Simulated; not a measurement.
ZnSiP2 as one 4-atom ordering (P-4m2) on the zincblende lattice (r2SCAN geometry), in the program:

```cif
data_structure
_symmetry_space_group_name_H-M 'P-4m2'
_symmetry_Int_Tables_number 115
_cell_length_a 3.7218
_cell_length_b 3.7218
_cell_length_c 5.4480
_cell_angle_alpha 90.000
_cell_angle_beta 90.000
_cell_angle_gamma 90.000
_cell_volume 75.47
loop_
_atom_site_label
_atom_site_type_symbol
_atom_site_symmetry_multiplicity
_atom_site_Wyckoff_symbol
_atom_site_fract_x
_atom_site_fract_y
_atom_site_fract_z
_atom_site_occupancy
Zn1 Zn 1 a 0.00000 0.00000 0.00000 1
P1 P 2 g 0.00000 0.50000 0.25772 1
Si1 Si 1 c 0.50000 0.50000 0.50000 1
```

G0W0@PBE with 283 empty bands, a screening cutoff of 140 eV and a 4×4×2 mesh (PAW, contour deformation) gives 1.367 eV over the mesh points, from a PBE gap of 0.792 eV; it sums over 296 bands with 287 plane waves in the screening and a wave cutoff of 420 eV. G0W0 here is at a finite number of bands, screening cutoff and k mesh, not at the basis limit. No spin polarisation and no zero-point or thermal motion; the cell was built from a prototype and may be hypothetical.

Question: Estimate the gap with mesh 6×6×4, empty bands 122, screening cutoff 80 eV.

Answer: 1.337 eV (-0.030 eV), from a Kohn-Sham gap of 0.782 eV.

Question: Another run gave a Kohn-Sham gap of 0.789 eV and a G0W0 gap of 1.351 eV, summing over 300 bands with 287 plane waves in the screening and a wave cutoff of 1143 eV. What was changed?

Answer: Potentials of the kind norm-conserving. The wave cutoff gives it away.

Question: Estimate the gap with empty bands 122, screening cutoff 80 eV.

Answer: 1.299 eV (-0.068 eV), from a Kohn-Sham gap of 0.792 eV.

Question: Estimate the gap with empty bands 521, screening cutoff 210 eV.

Answer: 1.395 eV (+0.028 eV), from a Kohn-Sham gap of 0.792 eV.

With a shallow d shell on the cation, G0W0 converges slowly in bands and cutoff, so these values are in doubt.

Timing: 5 timed runs behind this (inputs of 4 atoms) took 19 s to 5.9 min of wall time each (median 2 min), on 2 threads of Arm Neoverse V2. Launch command: `dft run input.yaml --threads 2 --pin off --max-ram 3686MiB --backend cpu --events-out ev --progress --plain --runs-dir out`. The hosts were shared, so the times are rough. The program was a development build.
